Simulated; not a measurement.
The calculation used DFT PBE, scalar-relativistic, plane waves, PAW. All cells share a 420 eV cutoff and Γ-centred k meshes spaced at most about 0.3 Å⁻¹ (2π included). No spin polarisation in the final relaxations.

Temperature and zero-point effects are left out.

Compare these two cells of Cd₄SeS₃, each relaxed at this level.

A.

```
Cd Se S
1.0
    -2.99647    2.99647    5.98915
     2.99647   -2.99647    5.98915
     2.99647    2.99647   -5.98915
Cd Se S
4 1 3
Direct
  0.88510 0.37076 0.00000
  0.37076 0.88510 0.00000
  0.11490 0.11490 0.48565
  0.62924 0.62924 0.51435
  0.50000 0.50000 0.00000
  0.75000 0.25000 0.50000
  0.25000 0.75000 0.50000
  0.00000 0.00000 0.00000
```

B.

```
Cd Se S
1.0
     4.24184    0.00000    0.00000
     0.00000    4.24184    0.00000
     0.00000    0.00000   11.96146
Cd Se S
4 1 3
Direct
  0.50000 0.00000 0.62161
  0.00000 0.50000 0.86557
  0.50000 0.00000 0.13443
  0.00000 0.50000 0.37839
  0.00000 0.00000 0.00000
  0.50000 0.50000 0.25656
  0.00000 0.00000 0.50000
  0.50000 0.50000 0.74344
```

**Question.** Which arrangement of the elements on these sites is preferred, and by what margin?

**Answer.** They are level within the accuracy (1 meV/atom apart, with A the lower in these runs). The two share one framework of sites and differ in which element sits where. A has Se and S ordered on zinc blende sites, space group I-42m (No. 121), 26.9 Å³/atom and a gap of 0.89 eV on its mesh; B has Se and S ordered on zinc blende sites, space group P-4m2 (No. 115), 26.9 Å³/atom and a gap of 0.84 eV. Counting S or Se atoms around Cd (for each partner element, those within 1.25 times its shortest distance or 1.15 times the sum of covalent radii, where it is the nearest in units of that sum or under 1.3), A and B both have Cd 4. Both come from invented guesses.

Kohn–Sham gaps at this level usually fall short of measured ones. With atoms moved at random, I-42m came back. Other cells relaxed within their symmetry can be saddle points.

Cost: of two of the runs behind this (PBE cell relaxation; inputs of 8 atoms), the shorter took 1.8 min of wall time and the longer 2.4 min, on one thread of Intel Xeon Platinum 8488C (Sapphire Rapids). Launch command: `dft run input.yaml --threads 1 --pin off --max-ram 2560MiB --backend cpu --events-out ev --progress --plain --runs-dir out`. The hosts were shared, and the program was a development build.
